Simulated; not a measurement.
Level of theory: DFT PBE, scalar-relativistic, plane waves, PAW. All cells share a 420 eV cutoff and Γ-centred k meshes spaced at most about 0.3 Å⁻¹ (about 0.25 or finer for metals, 2π included). No spin polarisation.

These are static total energies at zero pressure.

Compare these two cells of BaSb3F, each relaxed at this level.

1.

```cif
data_structure
_symmetry_space_group_name_H-M 'Pm-3m'
_symmetry_Int_Tables_number 221
_cell_length_a 6.3641
_cell_length_b 6.3641
_cell_length_c 6.3641
_cell_angle_alpha 90.000
_cell_angle_beta 90.000
_cell_angle_gamma 90.000
_cell_volume 257.76
loop_
_atom_site_label
_atom_site_type_symbol
_atom_site_symmetry_multiplicity
_atom_site_Wyckoff_symbol
_atom_site_fract_x
_atom_site_fract_y
_atom_site_fract_z
_atom_site_occupancy
Ba1 Ba 1 b 0.50000 0.50000 0.50000 1
Sb1 Sb 3 c 0.00000 0.50000 0.50000 1
F1 F 1 a 0.00000 0.00000 0.00000 1
```

2.

```cif
data_structure
_symmetry_space_group_name_H-M 'Pm-3m'
_symmetry_Int_Tables_number 221
_cell_length_a 5.1582
_cell_length_b 5.1582
_cell_length_c 5.1582
_cell_angle_alpha 90.000
_cell_angle_beta 90.000
_cell_angle_gamma 90.000
_cell_volume 137.24
loop_
_atom_site_label
_atom_site_type_symbol
_atom_site_symmetry_multiplicity
_atom_site_Wyckoff_symbol
_atom_site_fract_x
_atom_site_fract_y
_atom_site_fract_z
_atom_site_occupancy
Ba1 Ba 1 a 0.00000 0.00000 0.00000 1
Sb1 Sb 3 c 0.00000 0.50000 0.50000 1
F1 F 1 b 0.50000 0.50000 0.50000 1
```

Question: Which placement of the atoms is lower in energy, and by how much?

Answer: Cell 2 is lower, by 1.48 eV/atom. The two share one framework of sites and differ in which element sits where. Cell 1 has space group Pm-3m (No. 221), 51.6 Å³/atom and no gap on its mesh; cell 2 has the antiperovskite type, space group Pm-3m (No. 221), 27.4 Å³/atom and no gap. The shortest distance is 3.18 Å (Ba–Sb) in cell 1 and 2.58 Å (Sb–F) in cell 2. The denser one is the lower, and pressure would at first widen the difference. In cell 1, around Ba lie 6 Sb at 3.18 Å; Sb is surrounded by 2 Ba at 3.18 Å, 4 F at 4.50 Å and 8 Sb at 4.50 Å; F is surrounded by 12 Sb at 4.50 Å (long against the sum of covalent radii). In cell 2, Ba has 12 Sb at 3.65 Å; Sb has 2 F at 2.58 Å, 4 Ba at 3.65 Å and 8 Sb at 3.65 Å; F is surrounded by 6 Sb at 2.58 Å. Both come from invented guesses. The lowest form computed isn't among them: it has space group I4mm (No. 107), 30.5 Å³/atom and lies 235 meV/atom below the best shown.

These runs have no spin–orbit coupling, which can matter for Sb.
